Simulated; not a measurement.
## Trial structures of Al2H: starts and ends

These are results of DFT PBE, scalar-relativistic, plane waves, PAW, not measurements. All cells share a 420 eV cutoff and Γ-centred k meshes spaced about 0.3 Å⁻¹ or finer (0.25 for metals, 2π included). No spin polarisation in the final relaxations.

Each guess was relaxed in cell and atoms at zero pressure, within the symmetry of its start. All energies are static (0 K, no zero-point motion). Coordination counts H atoms around Al (those within 1.25 times the shortest such distance or 1.15 times the sum of covalent radii, 1.27 where that leaves under three; a plus sign parts nearer from farther groups; the shortest distance is added where it exceeds 1.18 times the sum of covalent radii; a slash parts the counts of unlike sites).

| guess | made from | start group | V start (Å³/atom) | end group | V end (Å³/atom) | coordination at the end | gap on mesh (eV) | E over the lowest end (meV/atom) |
| --- | --- | --- | --- | --- | --- | --- | --- | --- |
| 1 | a cell proposed by chemical analogy | I4_1/amd | 12.4 | I4_1/amd (anti-anatase) | 11.9 | Al 3 | 0 | 127 |
| 2 | CoO2 type | Cm | 13.8 | ? | ? | ? | ? | ? |
| 3 | a cell proposed by chemical analogy | R-3m | 13.4 | R-3m | 16.2 | Al 3+3 from 3.6 Å/1+7+6 from 5.7 Å | 0 | 0 |
| 4 | a cell proposed by chemical analogy | R3m | 12.4 | R3m | 12.6 | Al 1/3 | 0 | 93 |
| 5 | CaMg2 type | Cmcm | 17.3 | Cmcm | 13.6 | Al 1 | 0 | 117 |
| 6 | a cell proposed by chemical analogy | P-4m2 | 12.4 | P-4m2 | 12.5 | Al 2 | 0 | 95 |

Guess 2 as it starts:

```xyz
3
Lattice="2.6782 -1.5637 0.0000 2.6782 1.5637 0.0000 -0.6945 0.0000 4.9419" Properties=species:S:1:pos:R:3 pbc="T T T"
Al    3.5816    0.0000    2.2239
Al    0.0000    0.0000    0.0000
H     1.8055    0.0000    0.9884
```

Q: Fill in the missing row: what does this guess relax into, and where does it rank?

A: It ends in space group Cm (No. 8), with a = 4.912 Å, b = 2.822 Å, c = 5.499 Å, β = 90.8°, 12.7 Å³/atom and no gap. It lies 97 meV/atom over the lowest end, within the noise of guess 6 and below guess 5. Counting H atoms around Al, this end has Al 3/3 from 2.7 Å and the lowest (guess 3) has Al 3+3 from 3.6 Å/1+7+6 from 5.7 Å. The lowest (guess 3) holds H–H pairs as short as in free H₂ molecules (shortest 0.75 Å); in this end the shortest H–H distance is 2.82 Å.

```
Al H
1.0
     2.45614   -1.41121    0.00000
     2.45614    1.41121    0.00000
    -0.07744    0.00000    5.49829
Al H
2 1
Direct
  0.30983 0.30983 0.45870
  0.96840 0.96840 0.03207
  0.63177 0.63177 0.85923
```

Energies over the elements count from the elements' standard structures at the same level (H₂ as a molecule), with no fitted energy shifts.

Q: Is the lowest end bound against the elements?

A: No: its formation energy is +0.14 eV/atom. It can't be a ground state, since the elements alone are lower.

For metals, differences of a few meV/atom aren't resolved. Weakly bound directions are ill-defined at this level, which has no dispersion term (R-3m, Cm), and this can change margins and order among such cells. A magnetic state wasn't ruled out in cells without spin, among them R3m, P-4m2, Cm. With hydrogen, zero-point motion can shift formation energies by some tens of meV/atom. With atoms moved at random, R3m (by 72 meV/atom) fell into a lower structure; P-4m2 came back. The R-3m cell has imaginary phonons, to 164i cm⁻¹ on its k mesh, which in a cell without a gap can be an artefact. Without a clear test, and held by symmetry: Cm, Cmcm and I4_1/amd. A lower structure may well exist outside this small set. Some types were kept out of the candidates beforehand, so the set may lack a known form.

Run times: 12 of the runs behind this (PBE cell relaxation; inputs of 3 to 6 atoms) needed 8.4 s to 2.9 min of wall time each (median 29 s), on one thread of Arm Neoverse V2. Launch command: `dft run input.yaml --threads 1 --pin off --max-ram 2560MiB --backend cpu --events-out ev --progress --plain --runs-dir out`. The hosts were shared, and the program was a development build.
